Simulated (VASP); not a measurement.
Here is a VASP 6.6.1 calculation.

File INCAR:

```
SYSTEM = MgGe
PREC     = Accurate       ! precision mode
ENCUT    = 520            ! plane-wave cutoff, eV
EDIFF    = 1E-7           ! SCF threshold, eV
ISMEAR   = 0              ! smearing method
SIGMA    = 0.02           ! smearing width, eV
LREAL    = .False.        ! projectors in reciprocal space
LASPH    = .True.         ! aspherical terms in the spheres
NELM     = 100            ! most SCF steps
ALGO     = Normal         ! electronic algorithm
ISIF     = 2              ! what is computed and relaxed
LWAVE    = .False.        ! write WAVECAR
LCHARG   = .False.        ! write CHGCAR
GGA      = PE             ! functional
LORBIT   = 11             ! projections on sites
```

KPOINTS

```
regular mesh
0
Gamma
  8 8 8
  0 0 0
```

POSCAR

```
MgGe
1.0
    0.0000000000      2.8002900000      2.8002900000
    2.8002900000      0.0000000000      2.8002900000
    2.8002900000      2.8002900000      0.0000000000
Mg Ge
1 1
Direct
    0.0000000000      0.0000000000      0.0000000000
    0.5000000000      0.5000000000      0.5000000000
```

Potentials or basis: VASP PAW PBE potentials, release 64 (Mg, Ge_d).

Launch:

```sh
$ cat potpaw_PBE.64/Mg/POTCAR potpaw_PBE.64/Ge_d/POTCAR > POTCAR
$ mpirun -np 1 vasp_std > vasp.out
```

(1) Predict the pressure.

(2) What does it give for the band gap on the k mesh?

Answers

(1) -0.2 GPa.

(2) none (metal or under the smearing width).

Cost: the VASP run behind this (2 atoms in its input) needed 12 s of wall time on one MPI rank of AMD EPYC 9R45 (Zen 5). The host was shared, so the time is rough.
